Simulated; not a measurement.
# BIrPd, a slab in vacuum

```xyz
12
Lattice="5.4755 0.0000 0.0000 -1.9092 -5.4981 0.0000 0.0000 0.0000 16.3200" Properties=species:S:1:pos:R:3 pbc="T T T"
B     1.3034   -4.4001    1.9046
B     4.1065   -3.5890    3.8886
B     0.5478   -1.3772    3.2257
B    -0.6295   -2.6826    0.2191
Pd    2.1782   -2.6122    2.9828
Pd    3.5785   -0.7852    1.0005
Pd    2.9520   -3.6846    0.6355
Pd    1.0344   -0.8941    0.9652
Ir    0.1934   -5.1007    3.2916
Ir   -0.3536   -2.9417    2.1822
Ir    2.5697   -5.2325    3.3037
Ir    4.4789   -1.9951    4.7325
```

Level: a composed functional ({exchange: r2scan, correlation: pbesol}), no spin polarisation; 500 eV; 4×4×1 (shifted by 0.5, 0, 0 steps) mesh; fermi-dirac occupations (width 0.1 eV); the program, fixed geometry.

Which atom feels the largest force, and which way?

The largest is on Ir9: 6.29 eV/Å, components (-4.80, -3.22, 2.49). It makes 157° with the line to a nearest neighbour, B1 at 1.91 Å, pointing away from it.

Is there a gap?

It is a metal on this mesh, though the bands barely overlap, with about 7 states/eV a cell as the mean within 0.25 eV of the Fermi level, mostly Ir d (48 %), Pd d (24 %) and B p (13 %).

Which element gives electrons and which takes them?

Bader charges in e: B +0.18 to +0.61, Pd -0.03 to +0.08, Ir -0.64 to -0.15. In the mean B gives up most and Ir takes most.

Origin: a slab in vacuum, so it need not be a known compound. Caveats: the exchange-correlation potential is rough where the density is thin; many states at the Fermi level without spin polarisation, so a magnetic state may lie lower; the k mesh is coarse if the cell is a metal; atoms or cell far from equilibrium; stress is the mean over slab and vacuum.

The run behind this (12 atoms in its input) needed 6.1 min (wall time) on one thread (processor not recorded). The program was a development build.
